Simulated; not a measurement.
The calculation used DFT PBE, scalar-relativistic, plane waves, PAW. All cells share a 420 eV cutoff and Γ-centred k meshes spaced at most about 0.3 Å⁻¹ (about 0.25 or finer for metals, 2π included). No spin polarisation.

All energies are static (0 K, no zero-point motion).

Question: Order these relaxed structures of InGa₃N₄ by energy, lowest first, with the energy over the lowest of them.
A. Space group P-43m (No. 215), cubic, a = 4.673 Å. Around In lie 4 N at 2.14 Å; Ga has 4 N at 1.99 Å; N is surrounded by 3 Ga at 1.99 Å and 1 In at 2.14 Å.
B. Space group Pm-3m (No. 221), cubic, a = 4.409 Å. Around In lie 6 N at 2.20 Å; Ga is surrounded by 6 N at 2.20 Å; N on a site of symmetry 4/mmm has 2 In at 2.20 Å and 4 Ga at 2.20 Å; around N on a site of symmetry m-3m lie 6 Ga at 2.20 Å.

Answer: A (0 meV/atom), B (461 meV/atom). Counting N atoms around Ga and In (those within 1.25 times the shortest such distance or 1.15 times the sum of covalent radii): A has In 4, Ga 4; B has In 6, Ga 6. Both come from invented guesses. Shaken at random and relaxed again, A came back.

Cells without such a test can be saddle points. Some candidate types were left out of the draw beforehand, so a known form may be missing.
